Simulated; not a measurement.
# How long does this run take?

```yaml
crystal:
  lattice:
    - [4.7089996173, 0.0, 0.0]
    - [0.0, 7.073, 0.0]
    - [-0.5294484694, 0.0, 4.8421405719]
  atoms:
    - { symbol: Bi, position: [0.1578457917, 0.75, 0.1354500757] }
    - { symbol: Bi, position: [0.8421542083, 0.25, 0.8645499243] }
    - { symbol: P, position: [0.3199347536, 0.25, 0.3701789332] }
    - { symbol: P, position: [0.6800652464, 0.75, 0.6298210668] }
    - { symbol: O, position: [0.2592350906, 0.25, 0.6781977204] }
    - { symbol: O, position: [0.7407649094, 0.75, 0.3218022796] }
    - { symbol: O, position: [0.3519093004, 0.75, 0.6232567124] }
    - { symbol: O, position: [0.6480906996, 0.25, 0.3767432876] }
    - { symbol: O, position: [0.1802215205, 0.4209512449, 0.2060374877] }
    - { symbol: O, position: [0.8197784795, 0.9209512449, 0.7939625123] }
    - { symbol: O, position: [0.8197784795, 0.5790487551, 0.7939625123] }
    - { symbol: O, position: [0.1802215205, 0.0790487551, 0.2060374877] }
kpoints:
  mp_grid: { grid: [5, 3, 4] }
scf:
  occupations: { method: fermi_dirac, width: 0.02 }
hamiltonian:
  xc: r2scan
  pseudopotentials: { kind: paw }
output:
  forces: true
  stress: true
  populations: true
  efg:
    quadrupole_moments_barn: { Bi: -0.516, O: -0.02558 }
    contact_densities: true
```

```sh
dft run input.yaml --threads 1 --pin off --max-ram 2560MiB --backend cpu --events-out ev --progress --plain --runs-dir out
```

It runs on 1 thread of Intel Xeon Platinum 8488C (Sapphire Rapids) (x86_64; 4 cores open to the job, memory cap 2.5 GiB, no GPU), a shared host with a load of 0.3 a core.

Q: Estimate the wall time and the peak memory.

A: About 24 s of wall time (24 s of CPU time) and 0.87 GiB. The run holds 88 valence electrons in 56 bands, about 4095 plane waves a k-point and 22 irreducible k-points, and took 8 SCF iterations. Times on a shared host vary by tens of per cent.
